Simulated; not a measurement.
**CdTe: rattling a relaxed structure**

The structure comes from a generated guess, relaxed at this level; another structure or a mixture of phases may lie lower.

Level of theory: DFT PBE, scalar-relativistic, plane waves, PAW. Cutoff 420 eV; k points 4×6×4 on the computed 8-atom cell (Γ-centred); Gaussian smearing, width 0.02 eV; no spin polarisation.

The cell below (8 atoms, space group Pnma (No. 62)) is relaxed within its symmetry.

```
Cd Te
1.0
     8.60975    0.00000    0.00000
     0.00000    4.81424    0.00000
     0.00000    0.00000    8.05129
Cd Te
4 4
Direct
  0.84713 0.75000 0.39737
  0.65287 0.25000 0.89737
  0.34714 0.75000 0.10263
  0.15287 0.25000 0.60263
  0.81407 0.25000 0.59228
  0.68593 0.75000 0.09228
  0.31408 0.25000 0.90772
  0.18593 0.75000 0.40772
```

For the test it was strained at random (σ = 1.5 % a component), the atoms were moved at random (σ = 0.15 Å), and all was relaxed again on a coarse 4×2×2 mesh (in the run’s order of axes) with 0.10 eV smearing, with no symmetry imposed.

These runs have no spin–orbit coupling, which can matter for Te.

Question: Does it come back?

Answer: It returns, within 1 meV/atom of the unmoved cell on that mesh and with the same symmetry when read at 0.1 Å (P2_1 at 0.01 Å, so small strains and shifts remain). So it is stable against the distortions that fit this cell and that this random move excites. Modes that don't fit the cell aren't tested.

Wall times with 8 atoms in the input, where recorded: PBE single point, 4.4 s; PBE cell relaxation (2 runs), 31 to 43 s each. They ran on 4 threads of Arm Neoverse V2. Launch command: `dft run input.yaml --threads 4 --pin off --max-ram 8192MiB --backend cpu --events-out ev --progress --plain --runs-dir out`. Each time covers all that its run computed. The hosts were shared, and the program was a development build.
